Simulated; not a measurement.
Computed with an electronic-structure code, DFT PBE, scalar-relativistic, plane waves, PAW. Settings: cutoff 420 eV, Γ-centred meshes spaced at most about 0.3 Å⁻¹, and about 0.25 Å⁻¹ or finer for metals (2π included), Gaussian smearing. No spin polarisation.

All energies are static (0 K, no zero-point motion).

Compare these two cells of Hf₃Br, each relaxed at this level.

A.

```
CELL_PARAMETERS angstrom
3.21758 0.00000 0.00000
0.00000 3.21758 0.00000
0.00000 0.00000 8.76080
ATOMIC_POSITIONS crystal
Hf 0.50000 0.50000 0.74265
Hf 0.00000 0.00000 0.50000
Hf 0.50000 0.50000 0.25735
Br 0.00000 0.00000 0.00000
```

B.

```
CELL_PARAMETERS angstrom
5.56705 0.00000 0.00000
0.00000 5.56705 0.00000
0.00000 0.00000 5.56705
ATOMIC_POSITIONS crystal
Hf 0.00000 0.50000 0.25000
Hf 0.00000 0.50000 0.75000
Hf 0.25000 0.00000 0.50000
Hf 0.75000 0.00000 0.50000
Hf 0.50000 0.75000 0.00000
Hf 0.50000 0.25000 0.00000
Br 0.00000 0.00000 0.00000
Br 0.50000 0.50000 0.50000
```

Task: Which would you expect to be lower, and how large is the difference?

Result: A is lower, by 0.36 eV/atom. A has space group P4/mmm (No. 123), 22.7 Å³/atom and no gap on its mesh; B has space group Pm-3n (No. 223), 21.6 Å³/atom and no gap. Counting Hf atoms around Br (those within 1.25 times the shortest such distance or 1.15 times the sum of covalent radii), A has Br 8 and B has Br 12. The lower one is the more open, so pressure narrows the difference. In A, Hf on a site of symmetry 4mm is surrounded by 8 Hf at 3.11–3.22 Å and 4 Br at 3.20 Å; around Hf on a site of symmetry 4/mmm lie 12 Hf at 3.11–3.22 Å; Br has 8 Hf at 3.20 Å and 4 Br at 3.22 Å. In B, around Hf lie 2 Hf at 2.78 Å, 4 Br at 3.11 Å and 8 Hf at 3.41 Å; around Br lie 12 Hf at 3.11 Å. Both come from invented guesses. The lowest form computed isn't among them: it has space group P-6m2 (No. 187), 21.9 Å³/atom and lies 113 meV/atom below the best shown.

Spin–orbit coupling, which can matter for Hf, is left out. In P4/mmm an odd number of electrons in the primitive cell allows no gap without spin; a larger cell or a magnetic state could open one. A magnetic state wasn't ruled out in cells without spin, among them P4/mmm. Cells relaxed within their symmetry can be saddle points. Some types were kept out of the candidates beforehand, so the set may lack a known form.
